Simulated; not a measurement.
BiF3-type LuH3

The computed numbers are results of PBEsol, scalar-relativistic (no spin polarisation) in a plane-wave PAW code at 420 eV, Γ-centred 10×10×10 mesh, 0.05 eV Gaussian smearing; PAW files: the program's generated set soft_2.

Space group Fm-3m (No. 225). a = 4.938 Å, b = 4.938 Å, c = 4.938 Å, α = 90.00°, β = 90.00°, γ = 90.00°
| atom | site | symmetry | x | y | z |
| --- | --- | --- | --- | --- | --- |
| Lu | 4a | m-3m | 0.0000 | 0.0000 | 0.0000 |
| H | 4b | m-3m | 0.5000 | 0.0000 | 0.0000 |
| H | 8c | -43m | 0.2500 | 0.7500 | 0.7500 |

The cell came from substitution into a structure type; whether the compound takes it is for experiment to say.

The cell above was scaled in volume, its shape and atoms being fixed by the lattice's symmetry. Energies are counted from the cell above.

Cell and atoms are those of this level's equilibrium.

```tsv
V (Å³/atom)	ΔE (meV/atom)	P (GPa)
7.22	4.3	4.9
7.37	1.0	2.3
7.53	0.0	0.0
7.68	1.1	-2.1
7.83	4.0	-4.1
```

**Question.** What do the points give for the equilibrium volume, the bulk modulus and its pressure derivative (third-order Birch–Murnaghan)?

**Answer.** V0 = 7.52 Å³/atom, B0 = 110 GPa, B0′ = 4.1.

B0·V0 = 110.5 GPa × 7.52 Å³ = 5.19 eV/atom sets the scale: near the minimum ΔE ≈ ½ B0 V0 x², with x = V/V0 − 1, and a pressure of 1.1 GPa squeezes the volume by about 1 %. At the ends of the curve: x = −4.0 % predicts 4.0 meV/atom and the run gives 4.3; x = +4.1 % predicts 4.3 meV/atom and the run gives 4.0. The lopsidedness is anharmonic: atoms resist being pushed together more than being pulled apart.

Spin–orbit coupling, which matters for such heavy elements, is left out. The run is a metal.

Time and hardware: 5 of the runs behind this (PBEsol single point; inputs of 4 atoms) took 0.84 to 2.5 s of wall time each (median 0.92 s), on 4 threads (processor not recorded). Launch command: `dft run input.yaml --threads 4 --pin off --max-ram 4096MiB --backend cpu --events-out ev --progress --plain --runs-dir out`. The program was a development build.
